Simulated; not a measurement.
# Zn4Ga4P4S3: the cost of one run

Computed with an electronic-structure code (DFT PBE, scalar-relativistic, plane waves, PAW, unless a step's input says otherwise).

1 further run of the same task is left out (set aside as unsound or not needed).

## (1) The starting structure

Symmetry: R3m, No. 160, trigonal system. The conventional cell has a = 7.746 Å, b = 7.746 Å, c = 19.020 Å, α = 90.00°, β = 90.00°, γ = 120.00°. Zn (site symmetry 3m) is surrounded by 1 P at 2.36 Å and 3 S at 2.39 Å. Around Zn (site symmetry m) lie 1 P at 2.36 Å and 2 S at 2.39 Å. Ga (site symmetry 3m) has 3 P at 2.36 Å as nearest neighbours. Around Ga (site symmetry m) lie 3 P at 2.36 Å and 1 S at 2.37 Å. Around P (site symmetry 3m) lie 1 Zn at 2.36 Å and 3 Ga at 2.36 Å. P (site symmetry m) has 1 Zn at 2.36 Å and 3 Ga at 2.36 Å as nearest neighbours. S (site symmetry m) has 1 Ga at 2.37 Å and 3 Zn at 2.39 Å as nearest neighbours.

As a file:

```cif
data_structure
_symmetry_space_group_name_H-M 'R3m:H'
_symmetry_Int_Tables_number 160
_cell_length_a 7.7459
_cell_length_b 7.7459
_cell_length_c 19.0198
_cell_angle_alpha 90.000
_cell_angle_beta 90.000
_cell_angle_gamma 120.000
_cell_volume 988.27
loop_
_atom_site_label
_atom_site_type_symbol
_atom_site_symmetry_multiplicity
_atom_site_Wyckoff_symbol
_atom_site_fract_x
_atom_site_fract_y
_atom_site_fract_z
_atom_site_occupancy
Zn1 Zn 3 a 0.33333 0.66667 0.66499 1
Zn2 Zn 9 b 0.83333 0.16667 0.66499 1
Ga1 Ga 3 a 0.00000 0.00000 0.50112 1
Ga2 Ga 9 b 0.50000 0.50000 0.50112 1
P1 P 3 a 0.33333 0.66667 0.54089 1
P2 P 9 b 0.83333 0.16667 0.54089 1
S1 S 9 b 0.50000 0.50000 0.37634 1
```

It goes back to an entry of the Materials Project, which need not be the stable form.

It is built from the cell relaxed beforehand with the same method (20.59 Å³/atom).

## (2) The vacancy and the jump

The supercell lacks one S atom, at fractional position (0.124, 0.124, 0.129), and holds 15 atoms. Atom 14 (S), 3.87 Å away, is to jump into the empty site. The cell is fixed.

## (3) Relaxing around the vacancy

Contents of input.yaml:

```yaml
crystal:
  lattice:
    - [-7.7458723323, 0.0, 0.0]
    - [-3.8729361662, -6.7081222143, 0.0]
    - [-3.8729361662, -2.2360407381, 6.3399294827]
  atoms:
    - { symbol: Zn, position: [0.5016748914, 0.5016748914, 0.9949753258] }
    - { symbol: Zn, position: [0.0016748914, 0.5016748914, 0.9949753258] }
    - { symbol: Zn, position: [0.5016748914, 0.0016748914, 0.9949753258] }
    - { symbol: Zn, position: [0.0016748914, 0.0016748914, 0.9949753258] }
    - { symbol: Ga, position: [0.9988844667, 0.9988844667, 0.5033466] }
    - { symbol: Ga, position: [0.4988844667, 0.9988844667, 0.5033466] }
    - { symbol: Ga, position: [0.9988844667, 0.4988844667, 0.5033466] }
    - { symbol: Ga, position: [0.4988844667, 0.4988844667, 0.5033466] }
    - { symbol: P, position: [0.6257787721, 0.6257787721, 0.6226636836] }
    - { symbol: P, position: [0.1257787721, 0.6257787721, 0.6226636836] }
    - { symbol: P, position: [0.6257787721, 0.1257787721, 0.6226636836] }
    - { symbol: P, position: [0.1257787721, 0.1257787721, 0.6226636836] }
    - { symbol: S, position: [0.6236618698, 0.1236618698, 0.1290143906] }
    - { symbol: S, position: [0.1236618698, 0.6236618698, 0.1290143906] }
    - { symbol: S, position: [0.6236618698, 0.6236618698, 0.1290143906] }
basis:
  ecutwfc: 420
kpoints:
  mp_grid: { grid: [6, 6, 4] }
hamiltonian:
  xc: pbe
scf:
  occupations: { method: gaussian, width: 0.05 }
output:
  forces: true
  stress: true
  eigenvalues: true
  write_density: true
  write_potential: true
  elf: true
  volumetric_format: npy
relax:
  adjacent_minimum: "off"
  f_tol: 0.02
  max_steps: 50
```

Command:

```
$ dft run input.yaml --threads 4 --pin off --max-ram 9216MiB --backend cpu --events-out ev --progress --plain --runs-dir out
```

What time and memory should one allow on 4 threads of Arm Neoverse V2, shared host?

About 5.2 min, with a peak of 1.5 GiB.
